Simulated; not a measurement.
**YSb: modes against the lattice constant**

These are results of DFT PBE+D3(BJ), scalar-relativistic, plane waves, PAW, not measurements. Settings: 420 eV plane-wave cutoff, Γ-centred 12×12×12 mesh, Fermi-Dirac smearing of 0.15 eV. No spin polarisation. Phonons by linear response, acoustic sum rule imposed.

The cell is fixed (symmetry leaves no force on the atoms) and stands under 3.6 GPa:
```
Y Sb
1.0
     3.68830    0.00000    0.00000
     0.00000    3.68830    0.00000
     0.00000    0.00000    3.68830
Y Sb
1 1
Direct
  0.00000 0.00000 0.00000
  0.50000 0.50000 0.50000
```

The cell is the ideal cubic caesium chloride prototype; whether it is the stable structure of this composition wasn't checked. In a metal, frequencies and elastic constants depend on the k mesh and the smearing, soft modes and shear constants most.

Task: How do the optical zone-centre modes (counted from the lowest optical one, degenerate ones once; i marks imaginary ones) of this metal change over a = 3.688 and 3.752 Å?

Result:
```
         a (Å)  3.688  3.752
pressure (GPa)    3.6   -0.3
 mode 1 (cm⁻¹)    135    118
```

Cost: 2 runs of about 1.5 core-minutes in all, on Arm Neoverse V2 (shared hosts).